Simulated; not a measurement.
An input:

```yaml
crystal:
  lattice:
    - [3.3110877897, 0.0, 0.0]
    - [-1.6555438949, 2.8674861401, 0.0]
    - [0.0, 0.0, 10.5546161923]
  atoms:
    - { symbol: Sc, position: [0.0, 1.0, 1.0] }
    - { symbol: Sc, position: [0.0, 1.0, 0.5] }
    - { symbol: Sc, position: [0.3333333333, 0.6666666667, 0.25] }
    - { symbol: Sc, position: [0.6666666667, 0.3333333333, 0.75] }
hamiltonian:
  xc: blyp
  pseudopotentials:
    kind: paw
    paw:
      Sc: "pseudopotentials/Sc.paw"
basis:
  ecutwfc: 420
  fft_grid_basis: typed
kpoints:
  mp_grid: { grid: [14, 14, 4], shift: [0, 0, 0] }
magnetization:
  spin_polarized: false
scf:
  occupations: { method: fermi_dirac, width: 0.1 }
output:
  write_density: true
  write_potential: true
  elf: true
  volumetric_format: npy
```

and its output:

```
Engine: dft, aarch64-unknown-linux-gnu
Pseudopotentials: kind: paw
Pseudopotential: Sc, paw, valence charge 11, recommended cutoff 420 eV (normal) 
Functional definition: BLYP
  parameter beta = 0.0042
  parameter a = 0.04918
  parameter b = 0.132
  parameter c = 0.2533
  parameter d = 0.349
  exchange = b88_x(beta = beta)
  correlation = lyp_c(a = a, b = b, c = c, d = d)
Crystal: 4 atoms, lattice volume = 100.211 Å³
Basis set: ecut = 420 eV, 2003 PW (Γ), exchange–correlation on 48×48×144 points (8 copies of the dense FFT grid, shifted against one another)
Bands: 27, of which v1, the nominal top of the filled ones, is band 22 counted from 1 (21 counted from 0)
Symmetry: 24 space group operations
Space group: P63/mmc (ITA 194), of the structure as read, at distance tolerance 4.6e-5 Å
k-points: 72 of 784
Non-local potential: Sc, projectors of the file, l = 0: 3, l = 1: 2, l = 2: 3, l = 3: 1
PAW form: soft (Blöchl's): semilocal exchange-correlation on the pseudo side does not see the compensation charge
PAW frozen core: Sc, regenerated for the run's functional, and the local potential with it (the file was generated under x = pbe(κ = 0.804, μ = 0.2195149727645171), c = pbe(β = 0.06672455060314922))
PAW one-centre angular grid: Sc, 590 points (default); XC on 64 Gauss nodes
Initial density: superposition of atomic densities (neutral atoms: chi_scale 0, normalization atom), corrected by the library's trained network
Initial wavefunctions: pseudopotential atomic-orbital guess
Functional: x = b88, c = lyp
SCF iter   1: F=—  HF=-8567.192824 eV  |F-HF|=—  |Δ(HF+E_count)|=         —  Δρ=8.00e-3  dr2=8.35e-2  ethr=1.77e-3  ⟨swp⟩=3.9  Hψ=15524  notcnv=0
automatic band count: the SCF goes on with 32 bands, as 27 were too few: the levels above may hold too much charge
SCF iter   2: F=—  HF=-8567.176275 eV  |F-HF|=—  |Δ(HF+E_count)|=   1.65e-2  Δρ=4.09e-3  dr2=2.36e-2  ethr=1.90e-4  ⟨swp⟩=2.0  Hψ=3776  notcnv=0
SCF iter   3: F=—  HF=-8567.172141 eV  |F-HF|=—  |Δ(HF+E_count)|=   4.13e-3  Δρ=8.56e-4  dr2=8.23e-4  ethr=5.35e-5  ⟨swp⟩=2.6  Hψ=3598  notcnv=0
SCF iter   4: F=—  HF=-8567.172392 eV  |F-HF|=—  |Δ(HF+E_count)|=   2.51e-4  Δρ=1.17e-4  dr2=1.19e-5  ethr=1.87e-6  ⟨swp⟩=2.2  Hψ=3020  notcnv=0
SCF iter   5: F=—  HF=-8567.172449 eV  |F-HF|=—  |Δ(HF+E_count)|=   5.68e-5  Δρ=2.63e-5  dr2=8.29e-7  ethr=2.71e-8  ⟨swp⟩=2.0  Hψ=2851  notcnv=0
SCF iter   6: F=-8567.172450 eV  HF=-8567.172450 eV  |F-HF|=3.44e-8  |Δ(HF+E_count)|=   8.53e-7  Δρ=7.32e-6  dr2=5.99e-8  ethr=2.27e-10  ⟨swp⟩=4.1  Hψ=6470  notcnv=0
SCF 1 converged in 6 iterations: F = -8567.172450 eV  dr2 = 5.99e-8
SCF converged after 6 iterations
Free energy (F): -8567.172450 eV
Harris-Foulkes:  -8567.172450 eV  (|F-HF|=3.44e-8)
Internal energy: -8566.916755 eV  (E = F + TS)
E sigma→0 (E₀):  -8567.044602 eV
Entropy (-TS):   -0.255695 eV (-63.924 meV/atom)
Fermi energy:    9.539733 eV
--- Per-component energies (eV) ---
  E_band       = -664.009104
  E_kinetic    = 1041.901571
  E_local      = -3413.070629  (includes V_loc(G=0)·N_el)
  E_nonlocal   = 336.549914
  E_hartree    = 1169.884070
  E_xc         = -408.509027
  E_vxc        = -505.199824  (∫ρ·V_xc dr)
  E_paw        = -3854.392301  (= ΣΔE_a)
  E_vpaw       = -463.961449  (= ΣTr[D̂ρ^β])
  E_aug_tail   = 0.000042  (compensation charges beyond the density's cutoff)
  E_ewald      = -3439.350538
  E_core_change = 0.070143  (= ΣΔE_core)
  E_smearing   = -0.255695  (= −TS)
  E_closure    = 0.000000  (closes the sum)
  Σ components = -8567.172450   (vs F -8567.172450, Δ=0.00e0)
--- Band table (eV; the first three rows and the last of 72) ---
  k-point 0: bands = ["-39.8721", "-39.8457", "-39.8367", "-39.8101", "-18.7619", "-18.5809", "-18.5541", "-18.4346", "-18.4346", "-18.4066", "-18.4066", "-18.4063", "-18.4063", "-18.3782", "-18.3782", "-18.3667", "4.5235", "5.9928", "6.0061", "7.8789", "10.0771", "10.3110", "10.3626", "10.8927", "10.8927", "10.9172", "10.9172", "11.1394", "11.2198", "11.2198", "11.2839", "11.2839"]
  k-point 1: bands = ["-39.8698", "-39.8537", "-39.8286", "-39.8124", "-18.7474", "-18.6436", "-18.4904", "-18.4325", "-18.4325", "-18.4173", "-18.4173", "-18.3957", "-18.3957", "-18.3822", "-18.3804", "-18.3804", "4.6247", "5.3930", "6.6729", "7.7323", "10.0302", "10.1118", "10.6148", "10.9236", "10.9236", "10.9511", "10.9511", "11.0696", "11.1659", "11.1659", "11.2227", "11.2227"]
  k-point 2: bands = ["-39.8633", "-39.8633", "-39.8190", "-39.8190", "-18.7059", "-18.7059", "-18.4264", "-18.4264", "-18.4264", "-18.4264", "-18.4259", "-18.4259", "-18.3865", "-18.3865", "-18.3865", "-18.3865", "4.9215", "4.9215", "7.2999", "7.2999", "10.0039", "10.0039", "10.8787", "10.8787", "10.9879", "10.9879", "10.9879", "10.9879", "11.1208", "11.1208", "11.1208", "11.1208"]
  k-point 71: bands = ["-39.8087", "-39.8087", "-39.7990", "-39.7990", "-18.6697", "-18.6697", "-18.6453", "-18.6453", "-18.5886", "-18.5886", "-18.5658", "-18.5658", "-18.4747", "-18.4747", "-18.4537", "-18.4537", "8.8565", "8.8565", "8.9685", "8.9685", "9.1881", "9.1881", "9.2397", "9.2397", "10.1387", "10.1387", "10.2140", "10.2140", "11.6242", "11.6242", "12.2413", "12.2413"]
```

Time and hardware: the run behind this (4 atoms in its input) took 7.5 s (wall time) on 2 threads of Arm Neoverse V1. The host was shared, and the program was a development build.
